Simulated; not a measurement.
The calculation used DFT PBE, scalar-relativistic, plane waves, PAW. Settings: cutoff 420 eV, Γ-centred meshes spaced at most about 0.3 Å⁻¹, and about 0.25 Å⁻¹ or finer for metals (2π included), Gaussian smearing. No spin polarisation.

Formation energies are uncorrected and refer to the elements' standard structures at the same level (N₂ as a molecule).

Temperature and zero-point effects are left out. The comparison covers the computed candidates alone.

A search for Zr₂AlN₃ gave 4 distinct relaxed structures. Coordination counts N atoms around Al and Zr (those within 1.25 times the shortest such distance or 1.15 times the sum of covalent radii; a plus sign parts nearer from farther groups). Cells relaxed within their symmetry can be saddle points.

Problem. What is the best candidate for Zr₂AlN₃?

Solution. The one with Zr and Al ordered on rock salt sites, space group P-3m1 (No. 164), reached from: Zr and Al ordered on rock salt sites. It has a = 3.135 Å, c = 7.781 Å, 11.0 Å³/atom, no gap on the mesh. Around Zr lie 6 N at 2.23–2.33 Å, 9 Zr at 3.14–3.18 Å and 3 Al at 3.15 Å; around Al lie 6 N at 2.13 Å, 6 Al at 3.14 Å and 6 Zr at 3.15 Å; N on a site of symmetry 3m has 3 Al at 2.13 Å and 3 Zr at 2.33 Å; N on a site of symmetry -3m is surrounded by 6 Zr at 2.23 Å. Its energy over the elements is −1.41 eV/atom. A negative formation energy is needed for stability but isn't enough: competing phases decide. An observed structure of this formula, if there is one, may be missing.

```cif
data_structure
_symmetry_space_group_name_H-M 'P 1'
_symmetry_Int_Tables_number 1
_cell_length_a 3.1354
_cell_length_b 3.1354
_cell_length_c 7.7812
_cell_angle_alpha 90.000
_cell_angle_beta 90.000
_cell_angle_gamma 120.000
_cell_volume 66.25
loop_
_atom_site_label
_atom_site_type_symbol
_atom_site_fract_x
_atom_site_fract_y
_atom_site_fract_z
_atom_site_occupancy
Zr1 Zr 0.33333 0.66667 0.16802 1
Zr2 Zr 0.66667 0.33333 0.83198 1
Al1 Al 0.00000 0.00000 0.50000 1
N1 N 0.33333 0.66667 0.64370 1
N2 N 0.66667 0.33333 0.35630 1
N3 N 0.00000 0.00000 0.00000 1
```

Problem. How much higher is the P6_3/mmc structure with 11.2 Å³/atom and coordination Zr 6, Al 6 (reached from: Zr/Al ordered on a cell of ZrN)?

Solution. 175 meV/atom. It has no gap on its mesh.

Problem. How much higher is the I4/mmm structure with 11.2 Å³/atom and coordination Zr 5+1, Al 2+4 (reached from: Zr and Al ordered on rock salt sites)?

Solution. 29 meV/atom. It has no gap on its mesh.
